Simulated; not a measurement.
# AgI: the cost of one run

Computed with an electronic-structure code (DFT LDA, scalar-relativistic, unless a step's input says otherwise).

## 1. The system as given

It takes space group P6_3mc (No. 186, hexagonal). The conventional cell has a = 4.580 Å, b = 4.580 Å, c = 7.510 Å, α = 90.00°, β = 90.00°, γ = 120.00°. Ag (site symmetry 3m) is surrounded by 4 I at 2.81 to 2.82 Å. I (site symmetry 3m) has 4 Ag at 2.81 to 2.82 Å as nearest neighbours.

Structure file:

```
Ag I
1.0
     4.58000    0.00000    0.00000
    -2.29000    3.96640    0.00000
     0.00000    0.00000    7.51000
Ag I
2 2
Direct
  0.33333 0.66667 0.00000
  0.66667 0.33333 0.50000
  0.33333 0.66667 0.37500
  0.66667 0.33333 0.87500
```

Atoms are numbered in the order of the input: Ag1, Ag2, I3, I4.

## 2. The deformed structure

Space group P6_3mc before, P6_3mc after.

## 3. LAPW, all electrons

input.yaml reads:

```yaml
crystal:
  lattice:
    - [4.6716016124, 0.0, 0.0]
    - [-2.3358008062, 4.0457256727, 0.0]
    - [0.0, 0.0, 7.51]
  atoms:
    - { symbol: Ag, position: [0.3333333333, 0.6666666667, 0.0] }
    - { symbol: Ag, position: [0.6666666667, 0.3333333333, 0.5] }
    - { symbol: I, position: [0.3333333333, 0.6666666667, 0.375] }
    - { symbol: I, position: [0.6666666667, 0.3333333333, 0.875] }
kpoints:
  mp_grid: { grid: [8, 8, 4] }
  band_path:
    path:
      - [0.0, 0.0, 0.0]
      - [0.5, 0.0, 0.0]
      - [0.3333333333, 0.3333333333, 0.0]
      - [0.0, 0.0, 0.0]
      - [0.0, 0.0, 0.5]
      - [0.5, 0.0, 0.5]
      - [0.3333333333, 0.3333333333, 0.5]
      - [0.0, 0.0, 0.5]
      - [0.5, 0.0, 0.5]
    npoints: 5
scf:
  occupations: { method: fermi_dirac, width: 0.01 }
hamiltonian:
  xc: lda
  pseudopotentials: { kind: all_electron, lapw: { basis_error: 0.0005 } }
output:
  forces: true
  stress: true
  eigenvalues: true
```

The run is started by

```sh
$ dft run input.yaml --threads 1 --pin off --max-ram 6144MiB --backend cpu --events-out ev --progress --plain --runs-dir out
```

Q: Estimate wall time and peak memory on 1 thread of Arm Neoverse V1, shared host.

About 2.4 min, with a peak of 0.56 GiB.
